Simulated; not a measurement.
Theory: DFT PBE, scalar-relativistic, plane waves, PAW, and for the lanthanide a 4f-in-core norm-conserving potential. All cells share a 690 eV cutoff and Γ-centred k meshes spaced about 0.3 Å⁻¹ or finer (0.25 for metals, 2π included). Collinear spin where magnetic atoms keep a moment.

Temperature and zero-point effects are left out.

Compare these two cells of Tb₄WO, each relaxed at this level.

A. (ferromagnetic moments up to 0.7 μB)

```xyz
6
Lattice="3.4395 0.0000 0.0000 -1.7198 2.9787 0.0000 0.0000 0.0000 13.5965" Properties=species:S:1:pos:R:3 pbc="T T T"
Tb    0.0000    1.9858   12.2084
Tb    0.0000    1.9858    4.5461
Tb    1.7198    0.9929    9.0504
Tb    1.7198    0.9929    1.3881
W     0.0000    0.0000    6.7983
O     0.0000    0.0000    0.0000
```

B. (no moments)

```xyz
6
Lattice="2.7454 1.5851 5.5618 -2.7454 1.5851 5.5618 0.0000 -3.1701 5.5618" Properties=species:S:1:pos:R:3 pbc="T T T"
Tb    0.0000    0.0000    6.2500
Tb    0.0000    0.0000   13.8961
Tb    0.0000    0.0000    2.7893
Tb    0.0000    0.0000   10.4354
W     0.0000    0.0000    0.0000
O     0.0000    0.0000    8.3427
```

Question: Which is lower in energy, and by how much?

Answer: A is lower, by 180 meV/atom. A has space group P-3m1 (No. 164), 23.2 Å³/atom and no gap on its mesh; B has space group R-3m (No. 166), 24.2 Å³/atom and no gap. Counting Tb or W atoms around O (for each partner element, those within 1.25 times its shortest distance or 1.15 times the sum of covalent radii, where it is the nearest in units of that sum or under 1.3), A has O 6 and B has O 2. Their magnetic states differ too, which can make part of the margin. The denser one is the lower, and pressure would at first widen the difference. In A, around Tb on its first site lie 3 O at 2.42 Å, 9 Tb at 3.41–3.44 Å and 3 Tb at 3.73 Å; W is surrounded by 6 Tb at 3.00 Å and 6 W at 3.44 Å; around O lie 6 Tb at 2.42 Å; 1 more site not described. In B, Tb on its first site is surrounded by 1 O at 2.09 Å, 3 W at 3.24 Å, 4 Tb at 3.46 Å, 6 Tb at 3.79–3.80 Å and 1 Tb at 4.19 Å; W has 2 Tb at 2.79 Å and 6 Tb at 3.24 Å; O has 2 Tb at 2.09 Å and 6 Tb at 3.17 Å; 1 more site not described. Both come from trial cells of a structure search.

These runs have no spin–orbit coupling, which can matter for W. A magnetic state wasn't ruled out in cells without spin, among them R-3m. Another magnetic order may lie lower. Cells relaxed within their symmetry can be saddle points.

The lanthanide is trivalent by construction, without f bands, f moments or other valences.

Time and hardware: of two of the runs behind this (PBE cell relaxation; inputs of 6 atoms), the shorter took 64 s of wall time and the longer 8.8 min, on one thread of Intel Xeon Platinum 8488C (Sapphire Rapids). Launch command: `dft run input.yaml --threads 1 --pin off --max-ram 2816MiB --backend cpu --events-out ev --progress --plain --runs-dir out`. The hosts were shared, so the times are rough. The program was a development build.
